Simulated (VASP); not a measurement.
# WS2 in VASP: single point with PBEsol+D3(BJ)

Aim: the single point of WS2 with PBEsol+D3(BJ).

Program: VASP 6.6.1. These are calculated values, not measurements. Logs are shortened: lines on timing, memory, paths and dates and some standing lists are left out, and cuts for length are marked.

## Step 1: The structure

The cell holds a slab with vacuum, 3 atoms: a = 3.150 Å, b = 3.150 Å, c = 24.540 Å, α = 90.00°, β = 90.00°, γ = 120.00°.

The cell was built by a generator and needn't be a form met in nature.

## Step 2: Single point, PBEsol+D3(BJ)

Input file INCAR:

```
ALGO = Normal
DIPOL = 0.5 0.5 0.375
EDIFF = 1E-6
ENCUT = 520
GGA = PS
IDIPOL = 3
ISIF = 2
ISMEAR = 0
IVDW = 12
LASPH = True
LCHARG = False
LDIPOL = True
LREAL = False
LWAVE = False
NBANDS = 20
NELM = 100
PREC = Accurate
SIGMA = 0.04
```

Input file KPOINTS:

```
k-points
0
Gamma
  12 12 1
```

Input file POSCAR:

```
WS2
1.0
    3.1496203250      0.0000000000      0.0000000000
   -1.5748101625      2.7276512137      0.0000000000
    0.0000000000      0.0000000000     24.5400000000
S W
2 1
Direct
    0.6666666667      0.3333333333      0.3118308952
    0.6666666667      0.3333333333      0.4390273303
    0.3333333333      0.6666666667      0.3755204343
```

Potentials or basis: VASP PAW PBE potentials, release 64 (S, W_sv).

On the command line:

```
> cat potpaw_PBE.64/S/POTCAR potpaw_PBE.64/W_sv/POTCAR > POTCAR
> mpirun -np 1 vasp_std > vasp.out
```

OUTCAR:

```text
EDIFF = 1E-6
   ENCUT = 520
   GGA = PS
   ISIF = 2
   ISMEAR = 0
   IVDW = 12
   LASPH = True
   LREAL = False
   NELM = 100
   PREC = Accurate
 IVDW          = 12

 ion  position               nearest neighbor table
   1  0.667  0.333  0.312-   3 2.40   3 2.40   3 2.40
   2  0.667  0.333  0.439-   3 2.39   3 2.39   3 2.39
   3  0.333  0.667  0.376-   2 2.39   2 2.39   2 2.39   1 2.40   1 2.40   1 2.40

  LATTYP: Found a hexagonal cell.
 ALAT       =     3.1496203250
 C/A-ratio  =     7.7914153034

  Lattice vectors:

 A1 = (   3.1496203250,   0.0000000000,   0.0000000000)
 A2 = (  -1.5748101625,   2.7276512137,   0.0000000000)
 A3 = (   0.0000000000,   0.0000000000,  24.5400000000)

Analysis of symmetry for initial positions (statically):
=====================================================================
 Subroutine PRICEL returns:
 Original cell was already a primitive cell.

 Routine SETGRP: Setting up the symmetry group for a
 hexagonal supercell.

 Subroutine GETGRP returns: Found  6 space group operations
 (whereof  6 operations were pure point group operations)
 out of a pool of 24 trial point group operations.

The static configuration has the point symmetry C_3v.

Analysis of symmetry for dynamics (positions and initial velocities):
=====================================================================
 Subroutine PRICEL returns:
 Original cell was already a primitive cell.

 Routine SETGRP: Setting up the symmetry group for a
 hexagonal supercell.

 Subroutine GETGRP returns: Found  6 space group operations
 (whereof  6 operations were pure point group operations)
 out of a pool of 24 trial point group operations.

The dynamic configuration has the point symmetry C_3v.

 Subroutine INISYM returns: Found  6 space group operations
 (whereof  6 operations are pure point group operations),
 and found     1 'primitive' translations

----------------------------------------------------------------------------------------

                                     Primitive cell

  volume of cell :     210.8248

  direct lattice vectors                    reciprocal lattice vectors
     3.149620325  0.000000000  0.000000000     0.317498586  0.183307894  0.000000000
    -1.574810162  2.727651214  0.000000000     0.000000000  0.366615788  0.000000000
     0.000000000  0.000000000 24.540000000     0.000000000  0.000000000  0.040749796

  length of vectors
     3.149620325  3.149620325 24.540000000     0.366615788  0.366615788  0.040749796

  position of ions in fractional coordinates (direct lattice)
     0.666666667  0.333333333  0.311830895
     0.666666667  0.333333333  0.439027330
     0.333333333  0.666666667  0.375520434

  ion indices of the primitive-cell ions
   primitive index   ion index
                 1           1
                 2           2
                 3           3

----------------------------------------------------------------------------------------

 KPOINTS: k-points

Automatic generation of k-mesh.
 Grid dimensions read from file:
 generate k-points for:   12   12    1

 Generating k-lattice:

  Cartesian coordinates                     Fractional coordinates (reciprocal lattice)
     0.026458216  0.015275658  0.000000000     0.083333333 -0.000000000  0.000000000
     0.000000000  0.030551316  0.000000000     0.000000000  0.083333333  0.000000000
     0.000000000  0.000000000  0.040749796     0.000000000  0.000000000  1.000000000

  Length of vectors
     0.030551316  0.030551316  0.040749796

  Shift w.r.t. Gamma in fractional coordinates (k-lattice)
     0.000000000  0.000000000  0.000000000

 Subroutine IBZKPT returns following result:
 ===========================================

 Found     19 irreducible k-points:

 Following reciprocal coordinates:
            Coordinates               Weight
  0.000000  0.000000  0.000000      1.000000
  0.083333  0.000000  0.000000      6.000000
  0.166667  0.000000  0.000000      6.000000
  0.250000  0.000000  0.000000      6.000000
  0.333333  0.000000  0.000000      6.000000
  0.416667  0.000000  0.000000      6.000000
[... 11 lines left out ...]
  0.333333  0.250000  0.000000     12.000000
  0.333333  0.333333  0.000000      2.000000
   k-points           NKPTS =     19   k-points in BZ     NKDIM =     19   number of bands    NBANDS=     20
   number of dos      NEDOS =    301   number of ions     NIONS =      3
   total plane-waves  NPLWV = 110592
   dimension x,y,z NGX =    24 NGY =   24 NGZ =  192
   dimension x,y,z NGXF=    48 NGYF=   48 NGZF=  384
   ions per type =               2   1
   NGX,Y,Z   is equivalent  to a cutoff of  12.67, 12.67, 13.01 a.u.
   NGXF,Y,Z  is equivalent  to a cutoff of  25.34, 25.34, 26.01 a.u.
 SYSTEM =  unknown system
   PREC   = accura    normal or accurate (medium, high low for compatibility)
   ISTART =      0    job   : 0-new  1-cont  2-samecut
   ICHARG =      2    charge: 1-file 2-atom 10-const
   ISPIN  =      1    spin polarized calculation?
   LNONCOLLINEAR =      F non collinear calculations
   LSORBIT =      F    spin-orbit coupling
   LASPH  =      T    aspherical Exc in radial PAW
   ENCUT  =  520.0 eV  38.22 Ry    6.18 a.u.   5.86  5.86 45.63*2*pi/ulx,y,z
   NELM   =    100;   NELMIN=  2; NELMDL= -5     # of ELM steps
   EDIFF  = 0.1E-05   stopping-criterion for ELM
   LREAL  =      F    real-space projection
   EDIFFG = 0.1E-04   stopping-criterion for IOM
   NSW    =      0    number of steps for IOM
   IBRION =     -1    ionic relax: 0-MD 1-quasi-New 2-CG
   NFREE  =      0    steps in history (QN), initial steepest desc. (CG)
   ISIF   =      2    stress and relaxation
   ISYM   =      2    0-nonsym 1-usesym 2-fastsym
   POTIM  = 0.5000    time-step for ionic-motion
   TEBEG  =    0.0;   TEEND  =   0.0 temperature during run
   PSTRESS=    0.0 pullay stress
   NELECT =      26.0000    total number of electrons
   NUPDOWN=      -1.0000    fix difference up-down
   EMIN   =  10.00;   EMAX   =-10.00  energy-range for DOS
   EFERMI =   0.00;   METHOD = LEGACY
   ISMEAR =     0;   SIGMA  =   0.04  broadening in eV -4-tet -1-fermi 0-gaus
   EFERMI_NEDOS =   21; number of points for ismear=-14 and -15
   IALGO  =     38    algorithm
   IMIX   =      4    mixing-type and parameters
     AMIX     =   0.40;   BMIX     =  1.00
     AMIX_MAG =   1.60;   BMIX_MAG =  1.00
  volume/ion in A,a.u.               =      70.27       474.24
  Fermi-wavevector in a.u.,A,eV,Ry     =   0.814877  1.539894  9.034603  0.664025
  Thomas-Fermi vector in A             =   1.924863
   LORBIT       =      0    0 simple, 1 ext, 2 COOP (PROOUT), +10 PAW based schemes
   GGA     = PS    functional components
   LHFCALC =     F    Hartree Fock is set to
   AEXX    =    0.0000 exact exchange contribution
   IVDW    =    12    specifies the selected vdW correction
   LEPSILON=     F    determine dielectric tensor
   LRPA    =     F    only Hartree local field effects (RPA)
 non-spin polarized calculation
 Gauss-broadening in eV      SIGMA  =   0.04
  energy-cutoff  :      520.00
  volume of cell :      210.82
 maximum number of plane-waves:      5700
 NGX is ok and might be reduce to    24
   NGX = 11   NGY = 11   NGZ = 91

 dipolmoment           0.000000      0.000000     -0.000041 electrons x Angstroem

 number of electron      25.9999996 magnetization

 dipolmoment           0.000000      0.000000      0.000131 electrons x Angstroem

 Free energy of the ion-electron system (eV)
  ---------------------------------------------------
  ext. energy  EPLUGINS =         0.00000000
  ---------------------------------------------------
  free energy    TOTEN  =       -25.24755387 eV

  energy without entropy =      -25.24755387  energy(sigma->0) =      -25.24755387

 E-fermi :  -2.3893     XC(G=0):  -3.1947

 val. band max:       -2.5760087744   @ k =   0.3333   0.3333   0.0000
 cond. band min:      -0.6656936857   @ k =   0.3333   0.3333   0.0000
 fundamental gap:      1.9103150887
 Fermi energy:        -2.3892959908

 k-point     1 :       0.0000    0.0000    0.0000
  band No.  band energies     occupation
      1     -76.4755      2.00000
      2     -40.7532      2.00000
      3     -40.5644      2.00000
      4     -40.5644      2.00000
      5     -17.4696      2.00000
      6     -15.7547      2.00000
[... 12 lines left out ...]
     19       2.8630      0.00000
     20       3.0688      0.00000

 k-point     2 :       0.0833    0.0000    0.0000
  band No.  band energies     occupation
      1     -76.4741      2.00000
      2     -40.7485      2.00000
      3     -40.5903      2.00000
      4     -40.5704      2.00000
      5     -17.3487      2.00000
      6     -15.7110      2.00000
[... 12 lines left out ...]
     19       3.0037      0.00000
     20       3.3668      0.00000

 k-point     3 :       0.1667    0.0000    0.0000
  band No.  band energies     occupation
      1     -76.4705      2.00000
      2     -40.7357      2.00000
      3     -40.6606      2.00000
      4     -40.5867      2.00000
      5     -17.0042      2.00000
      6     -15.5867      2.00000
[... 12 lines left out ...]
     19       3.4127      0.00000
     20       3.8709      0.00000

 k-point     4 :       0.2500    0.0000    0.0000
  band No.  band energies     occupation
      1     -76.4656      2.00000
      2     -40.7552      2.00000
      3     -40.7181      2.00000
      4     -40.6089      2.00000
      5     -16.4913      2.00000
      6     -15.4038      2.00000
[... 12 lines left out ...]
     19       4.0448      0.00000
     20       4.5223      0.00000

 k-point     5 :       0.3333    0.0000    0.0000
  band No.  band energies     occupation
      1     -76.4607      2.00000
      2     -40.8482      2.00000
      3     -40.7004      2.00000
      4     -40.6310      2.00000
      5     -15.9084      2.00000
      6     -15.2021      2.00000
[... 12 lines left out ...]
     19       4.7027      0.00000
     20       4.8679      0.00000

 k-point     6 :       0.4167    0.0000    0.0000
  band No.  band energies     occupation
      1     -76.4571      2.00000
      2     -40.9155      2.00000
      3     -40.6875      2.00000
      4     -40.6471      2.00000
      5     -15.4129      2.00000
      6     -15.0392      2.00000
[... 12 lines left out ...]
     19       4.9676      0.00000
     20       5.1661      0.00000

 k-point     7 :       0.5000    0.0000    0.0000
  band No.  band energies     occupation
      1     -76.4558      2.00000
      2     -40.9399      2.00000
      3     -40.6827      2.00000
      4     -40.6530      2.00000
      5     -15.2100      2.00000
      6     -14.9757      2.00000
[... 12 lines left out ...]
     19       5.0797      0.00000
     20       5.4105      0.00000
[... 162 lines left out ...]
 k-point    15 :       0.3333    0.1667    0.0000
  band No.  band energies     occupation
      1     -76.4558      2.00000
      2     -40.8931      2.00000
      3     -40.7018      2.00000
      4     -40.6827      2.00000
      5     -15.2352      2.00000
      6     -14.9537      2.00000
[... 12 lines left out ...]
     19       5.7614      0.00000
     20       5.9634      0.00000

 k-point    16 :       0.4167    0.1667    0.0000
  band No.  band energies     occupation
      1     -76.4546      2.00000
      2     -40.9094      2.00000
      3     -40.7120      2.00000
      4     -40.6786      2.00000
      5     -15.0563      2.00000
      6     -14.8918      2.00000
[... 12 lines left out ...]
     19       6.1526      0.00000
     20       6.7473      0.00000

 k-point    17 :       0.2500    0.2500    0.0000
  band No.  band energies     occupation
      1     -76.4558      2.00000
      2     -40.8709      2.00000
      3     -40.7246      2.00000
      4     -40.6827      2.00000
      5     -15.2434      2.00000
      6     -14.9463      2.00000
[... 12 lines left out ...]
     19       5.5463      0.00000
     20       5.9870      0.00000

 k-point    18 :       0.3333    0.2500    0.0000
  band No.  band energies     occupation
      1     -76.4540      2.00000
      2     -40.8754      2.00000
      3     -40.7624      2.00000
      4     -40.6763      2.00000
      5     -14.9675      2.00000
      6     -14.8401      2.00000
[... 12 lines left out ...]
     19       5.2634      0.00000
     20       6.6188      0.00000

 k-point    19 :       0.3333    0.3333    0.0000
  band No.  band energies     occupation
      1     -76.4533      2.00000
      2     -40.8457      2.00000
      3     -40.8079      2.00000
      4     -40.6739      2.00000
      5     -14.8671      2.00000
      6     -14.7944      2.00000
[... 12 lines left out ...]
     19       4.6104      0.00000
     20       6.8064      0.00000

------------------------ aborting loop because EDIFF is reached ----------------------------------------

 vacuum level on the upper side and lower side of the slab       (xc-potential included)        -0.008        -0.011

 Edisp (eV)   -0.74543

 E8    (eV) :    -0.5024

  FORCE on cell =-STRESS in cart. coord.  units (eV):
  Direction    XX          YY          ZZ          XY          YZ          ZX
  --------------------------------------------------------------------------------------
  -------------------------------------------------------------------------------------
  Total      -0.73071    -0.73071     0.18233     0.00000     0.00000     0.00000
  in kB      -5.55306    -5.55306     1.38566     0.00000     0.00000     0.00000
  external pressure =       -3.24 kB  Pullay stress =        0.00 kB

 VOLUME and BASIS-vectors are now :
 -----------------------------------------------------------------------------
  energy-cutoff  :      520.00
  volume of cell :      210.82
      direct lattice vectors                 reciprocal lattice vectors
     3.149620325  0.000000000  0.000000000     0.317498586  0.183307894  0.000000000
    -1.574810162  2.727651214  0.000000000     0.000000000  0.366615788  0.000000000
     0.000000000  0.000000000 24.540000000     0.000000000  0.000000000  0.040749796

 POSITION                                       TOTAL-FORCE (eV/Angst)
 -----------------------------------------------------------------------------------
      1.57481      0.90922      7.65233         0.000000      0.000000     -0.030289
      1.57481      0.90922     10.77373         0.000000     -0.000000      0.106002
     -0.00000      1.81843      9.21527        -0.000000     -0.000000     -0.075712
 -----------------------------------------------------------------------------------
    total drift:                                0.000000      0.000000      0.000123

  FREE ENERGIE OF THE ION-ELECTRON SYSTEM (eV)
  ---------------------------------------------------
  free  energy   TOTEN  =       -25.9929827078 eV

  energy  without entropy=      -25.9929827078  energy(sigma->0) =      -25.99298271

 vacuum level on the upper side and lower side of the slab         3.136         3.133
```

It took 84 s on 1 thread of Intel Xeon Platinum 8559C (Emerald Rapids), shared host; peak memory 0.35 GiB.

Results:

```
Free energy                : -25.9930 eV
Largest force              : 0.106 eV/Å
Band gap on the k mesh     : 1.91 eV, direct
Dispersion energy per atom : -0.248 eV
```

Forces in eV/Å, atoms in the order of the input:
```
S    0.000  0.000 -0.030
S    0.000  0.000  0.106
W    0.000  0.000 -0.076
```

Caveat: the PAW data sets were made with another functional, which shifts forces and pressure a little; spin-orbit coupling is left out, which moves the levels of the heavy elements.
